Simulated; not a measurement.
Input

```yaml
crystal:
  lattice:
    - [3.6517467589, 0.0, 0.0]
    - [-1.8258733795, 3.1625054614, 0.0]
    - [0.0, 0.0, 5.86584287]
  atoms:
    - { symbol: Er, position: [0.3333333333, 0.6666666667, 0.25], spin: 3.321 }
    - { symbol: Er, position: [0.6666666667, 0.3333333333, 0.75], spin: -2.629 }
hamiltonian:
  xc: r2scan
  pseudopotentials:
    kind: paw
    paw:
      Er: "pseudopotentials/Er.paw"
basis:
  ecutwfc: 500
  fft_grid_basis: typed
kpoints:
  mp_grid: { grid: [13, 13, 7], shift: [0, 0, 0] }
magnetization:
  spin_polarized: true
scf:
  occupations: { method: fermi_dirac, width: 0.05 }
output:
  stress: true
```

and its output:

```
Warning: where an SCF of this run starts from atoms to list the orders of its open shells, Er (site 0, from 0) starts with 2.52 μB on its 4f shell and 0.52 μB on its 5d shell, in the place of the 3.32 μB that the deck gives it: its open shells can hold no more by Hund's first rule. To start from spheres of the given moment, type scf.initial_density.shell_occupations: []
Engine: dft, x86_64-unknown-linux-gnu
Pseudopotentials: kind: paw
Pseudopotential: Er, paw, valence charge 22, recommended cutoff 500 eV (meta_gga) 
Functional definition: r2SCAN
  parameter k0 = 0.174
  parameter k1 = 0.065
  parameter a1 = 4.9479
  exchange = r2scan_x(k0 = k0, k1 = k1, a1 = a1)
  correlation = r2scan_c
Crystal: 2 atoms, lattice volume = 67.743 Å³
Basis set: ecut = 500 eV, 1761 PW (Γ), exchange–correlation on 108×108×180 points (64 copies of the dense FFT grid, shifted against one another)
Bands: 30, of which v1, the nominal top of the filled ones, is band 22 counted from 1 (21 counted from 0)
Symmetry: 12 space group operations
Space group: P-6m2 (ITA 187), of the structure as read, at distance tolerance 4.1e-5 Å
Magnetic group: BNS 187.209 (UNI 1439), of the structure as read, at distance tolerance 4.1e-5 Å
k-points: 84 of 1183 (time reversal used)
Non-local potential: Er, projectors of the file, l = 0: 3, l = 1: 2, l = 2: 2, l = 3: 3
PAW form: soft (Blöchl's): semilocal exchange-correlation on the pseudo side does not see the compensation charge
PAW frozen core: Er, regenerated for the run's functional (the file was generated under x = pbe(κ = 0.804, μ = 0.2195149727645171), c = pbe(β = 0.06672455060314922))
PAW one-centre angular grid: Er, 2702 points (default); XC on 160 Gauss nodes
Initial density: superposition of atomic densities (chi_scale 0.1, normalization cell)
Starting moments: Σ|m| = 5.95 μB on 2 of 2 sites
Initial wavefunctions: pseudopotential atomic-orbital guess
Functional: x = r2scan, c = r2scan; τ floored in thin density (d = 2e-4 eV/Å³)
iter 1 solved again at ethr=3.54e-4 eV; its pass at ethr=3.10e-3 eV (dr2=1.56e-1 eV) is discarded
SCF iter   1: F=—  HF=-24194.665310 eV  |F-HF|=—  |Δ(HF+E_count)|=         —  Δρ=1.14e-2 (↑1.14e-2 ↓1.08e-2)  dr2=1.54e-1  dr2_τ=4.56e-3  dr2_m=3.42e-2  M=0.234 μB ∫|m|=5.292 μB  β_m=0.70  ethr=3.54e-4  ⟨swp⟩=2.0  Hψ=30573  notcnv=0
Mixer restart at iter 1: flushing history
spin=Collinear: Kerker preconditioning applied to the charge; magnetization (m = ρ↑ − ρ↓) channel mixes plain (no charge-response kernel on spin).
...
spin=Collinear: Kerker preconditioning applied to the charge; magnetization (m = ρ↑ − ρ↓) channel mixes plain (no charge-response kernel on spin).
SCF iter   2: F=-24198.467227 eV  HF=-24198.467229 eV  |F-HF|=2.47e-6  |Δ(HF+E_count)|=   2.91e-8  Δρ=4.08e-5 (↑3.68e-5 ↓4.08e-5)  dr2=2.22e-6  dr2_τ=4.19e-10  dr2_m=4.93e-7  M=1.147 μB ∫|m|=6.664 μB  β_m=1.20  ethr=4.21e-11  ⟨swp⟩=5.9  Hψ=49869  notcnv=0  κ⁻¹=1.0e0(r=1)
SCF iter   3: F=-24198.467229 eV  HF=-24198.467229 eV  |F-HF|=4.27e-8  |Δ(HF+E_count)|=   2.86e-8  Δρ=5.99e-6 (↑3.20e-6 ↓5.99e-6)  dr2=3.93e-8  dr2_τ=1.02e-11  dr2_m=7.78e-9  M=1.146 μB ∫|m|=6.664 μB  ethr=4.21e-11  ⟨swp⟩=3.0  Hψ=49021  notcnv=0
SCF 3 converged in 3 iterations: F = -24198.467229 eV  dr2 = 3.93e-8
Symmetry: 2 space group operations
k-points: 322 of 1183 (time reversal used)
iter 1 solved again at ethr=8.93e-11 eV; its pass at ethr=2.27e-6 eV (dr2=3.93e-8 eV) is discarded
SCF iter   1: F=-24198.467229 eV  HF=-24198.467229 eV  |F-HF|=4.27e-8  |Δ(HF+E_count)|=         —  Δρ=5.99e-6 (↑3.20e-6 ↓5.99e-6)  dr2=3.93e-8  dr2_τ=1.02e-11  dr2_m=7.78e-9  M=1.146 μB ∫|m|=6.664 μB  ethr=8.93e-11  ⟨swp⟩=1.0  Hψ=116743  notcnv=0
spin=Collinear: Kerker preconditioning applied to the charge; magnetization (m = ρ↑ − ρ↓) channel mixes plain (no charge-response kernel on spin).
SCF iter   2: F=-24198.150570 eV  HF=-24198.711883 eV  |F-HF|=5.61e-1  |Δ(HF+E_count)|=   2.45e-1  Δρ=2.14e-2 (↑1.09e-2 ↓2.14e-2)  dr2=5.95e-1  dr2_τ=3.94e-4  dr2_m=9.00e-2  M=0.842 μB ∫|m|=6.583 μB  ethr=3.77e-6  ⟨swp⟩=2.9  Hψ=160265  notcnv=0
SCF iter   3: F=-24198.828643 eV  HF=-24198.865090 eV  |F-HF|=3.64e-2  |Δ(HF+E_count)|=   1.53e-1  Δρ=5.14e-3 (↑5.14e-3 ↓1.79e-3)  dr2=4.00e-2  dr2_τ=6.81e-5  dr2_m=4.57e-3  M=1.167 μB ∫|m|=6.722 μB  ethr=4.93e-6  ⟨swp⟩=3.2  Hψ=105134  notcnv=0
SCF iter   4: F=-24198.852836 eV  HF=-24198.863403 eV  |F-HF|=1.06e-2  |Δ(HF+E_count)|=   1.69e-3  Δρ=3.88e-3 (↑1.18e-3 ↓3.88e-3)  dr2=9.77e-3  dr2_τ=4.69e-6  dr2_m=2.66e-3  M=1.184 μB ∫|m|=6.794 μB  ethr=2.27e-6  ⟨swp⟩=2.0  Hψ=78978  notcnv=0
SCF iter   5: F=-24198.864144 eV  HF=-24198.864640 eV  |F-HF|=4.96e-4  |Δ(HF+E_count)|=   1.24e-3  Δρ=5.47e-4 (↑4.32e-4 ↓5.47e-4)  dr2=3.96e-4  dr2_τ=9.17e-7  dr2_m=6.00e-5  M=1.130 μB ∫|m|=6.762 μB  ethr=2.27e-6  ⟨swp⟩=2.7  Hψ=81505  notcnv=0
SCF iter   6: F=-24198.869299 eV  HF=-24198.869386 eV  |F-HF|=8.78e-5  |Δ(HF+E_count)|=   4.75e-3  Δρ=3.69e-4 (↑3.47e-4 ↓3.69e-4)  dr2=1.11e-4  dr2_τ=1.74e-6  dr2_m=5.54e-5  M=1.111 μB ∫|m|=6.746 μB  ethr=1.78e-6  ⟨swp⟩=2.3  Hψ=80469  notcnv=0
SCF iter   7: F=-24198.870321 eV  HF=-24198.870624 eV  |F-HF|=3.02e-4  |Δ(HF+E_count)|=   1.24e-3  Δρ=4.82e-4 (↑1.30e-4 ↓4.82e-4)  dr2=2.72e-4  dr2_τ=2.50e-7  dr2_m=3.49e-5  M=1.116 μB ∫|m|=6.745 μB  ethr=7.56e-7  ⟨swp⟩=2.6  Hψ=74812  notcnv=0
SCF iter   8: F=-24198.871285 eV  HF=-24198.871363 eV  |F-HF|=7.76e-5  |Δ(HF+E_count)|=   7.39e-4  Δρ=2.22e-4 (↑2.22e-4 ↓1.90e-4)  dr2=7.62e-5  dr2_τ=1.84e-7  dr2_m=1.18e-5  M=1.104 μB ∫|m|=6.743 μB  ethr=1.06e-6  ⟨swp⟩=2.5  Hψ=74042  notcnv=0
SCF iter   9: F=-24198.871547 eV  HF=-24198.871591 eV  |F-HF|=4.46e-5  |Δ(HF+E_count)|=   2.28e-4  Δρ=2.44e-4 (↑2.44e-4 ↓4.95e-5)  dr2=4.86e-5  dr2_τ=2.28e-8  dr2_m=9.04e-6  M=1.111 μB ∫|m|=6.745 μB  ethr=3.08e-7  ⟨swp⟩=2.5  Hψ=76546  notcnv=0
SCF iter  10: F=-24198.871565 eV  HF=-24198.871596 eV  |F-HF|=3.17e-5  |Δ(HF+E_count)|=   4.92e-6  Δρ=1.37e-4 (↑1.37e-4 ↓1.10e-4)  dr2=3.08e-5  dr2_τ=1.73e-8  dr2_m=4.47e-6  M=1.107 μB ∫|m|=6.747 μB  ethr=2.03e-7  ⟨swp⟩=1.4  Hψ=44213  notcnv=0
SCF iter  11: F=-24198.871597 eV  HF=-24198.871598 eV  |F-HF|=1.17e-6  |Δ(HF+E_count)|=   1.79e-6  Δρ=2.67e-5 (↑1.62e-5 ↓2.67e-5)  dr2=1.13e-6  dr2_τ=1.12e-9  dr2_m=1.38e-7  M=1.110 μB ∫|m|=6.747 μB  ethr=1.20e-7  ⟨swp⟩=1.5  Hψ=42978  notcnv=0
SCF iter  12: F=-24198.871607 eV  HF=-24198.871609 eV  |F-HF|=2.00e-6  |Δ(HF+E_count)|=   1.08e-5  Δρ=4.15e-5 (↑1.97e-5 ↓4.15e-5)  dr2=1.84e-6  dr2_τ=3.95e-9  dr2_m=3.15e-7  M=1.109 μB ∫|m|=6.746 μB  ethr=4.27e-9  ⟨swp⟩=2.9  Hψ=82547  notcnv=0
SCF iter  13: F=-24198.871617 eV  HF=-24198.871617 eV  |F-HF|=2.70e-7  |Δ(HF+E_count)|=   8.16e-6  Δρ=1.88e-5 (↑8.22e-6 ↓1.88e-5)  dr2=2.28e-7  dr2_τ=1.71e-9  dr2_m=7.11e-8  M=1.109 μB ∫|m|=6.746 μB  ethr=7.85e-9  ⟨swp⟩=2.6  Hψ=70646  notcnv=0
SCF iter  14: F=-24198.871617 eV  HF=-24198.871617 eV  |F-HF|=5.98e-8  |Δ(HF+E_count)|=   1.94e-8  Δρ=8.05e-6 (↑2.75e-6 ↓8.05e-6)  dr2=6.84e-8  dr2_τ=1.37e-10  dr2_m=1.15e-8  M=1.109 μB ∫|m|=6.747 μB  ethr=2.27e-10  ⟨swp⟩=3.2  Hψ=65533  notcnv=0
```

The calculation hadn't finished when its time ran out.

The f occupation was not exhaustively searched.

Cost: the r2SCAN equation of state behind this (2 atoms in its input) was stopped at its time limit after 11 min of wall time on 4 threads (processor not recorded). The program was a development build.
